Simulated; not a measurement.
The calculation used DFT PBE, scalar-relativistic, plane waves, PAW. All cells share a 420 eV cutoff and Γ-centred k meshes spaced about 0.3 Å⁻¹ or finer (0.25 for metals, 2π included). No spin polarisation.

These are static total energies at zero pressure.

Two relaxed structures of Ga2SeS3:

A.

```
CELL_PARAMETERS angstrom
3.56871 0.00000 0.00000
-1.78436 3.09060 0.00000
0.00000 0.00000 14.77031
ATOMIC_POSITIONS crystal
Ga 0.33333 0.66667 0.11695
Ga 0.33333 0.66667 0.28411
Se 0.00000 0.00000 0.63348
S 0.00000 0.00000 0.77182
S 0.66667 0.33333 0.04196
S 0.66667 0.33333 0.35968
```

B.

```
CELL_PARAMETERS angstrom
3.52990 0.00000 0.00000
-1.76495 3.05698 0.00000
0.00000 0.00000 14.37853
ATOMIC_POSITIONS crystal
Ga 0.66667 0.33333 0.40382
Ga 0.33333 0.66667 0.14046
Se 0.33333 0.66667 0.75434
S 0.00000 0.00000 0.47980
S 0.66667 0.33333 0.24902
S 0.00000 0.00000 0.05757
```

Question: Which form is favoured at zero pressure, and by what margin per atom?

Answer: A is lower, by 135 meV/atom. A has space group P3m1 (No. 156), 27.2 Å³/atom and no gap on its mesh; B has space group P3m1 (No. 156), 25.9 Å³/atom and no gap. Counting S atoms around Ga and Se (those within 1.25 times the shortest such distance or 1.15 times the sum of covalent radii; the shortest distance is added where it exceeds 1.18 times the sum of covalent radii; a slash parts the counts of unlike sites), A has Ga 3, Se 1 and B has Ga 4/6, Se 6 from 4.4 Å. Both come from trial cells of a structure search, whose lowest cell (P1, 27.8 Å³/atom) lies 46 meV/atom below the lower of the two.

No dispersion correction is applied, so the spacing and binding between layers, chains or molecules are poorly described (P3m1 at 27.2 Å³/atom, P3m1 at 25.9 Å³/atom), and this can change margins and order among such cells. With atoms moved at random, A (by 46 meV/atom) fell into a lower structure. B had no clear such test and can be a saddle point. Some structure types and database cells were kept out of the candidates from the start, so a known form may be missing.

Wall times, where recorded: PBE cell relaxation (3 runs, 6 to 12 atoms), 66 s to 2.4 min each on 1 to 4 threads; PBE phonon run, 12 min on 3 threads. They ran on Intel Xeon Platinum 8259CL (Skylake/Cascade Lake). Launch command of the longest: `dft run input.yaml --threads 3 --pin off --max-ram 7680MiB --backend cpu --events-out ev --progress --plain --runs-dir out`. Each time covers all that its run computed. The hosts were shared, and the program was a development build.
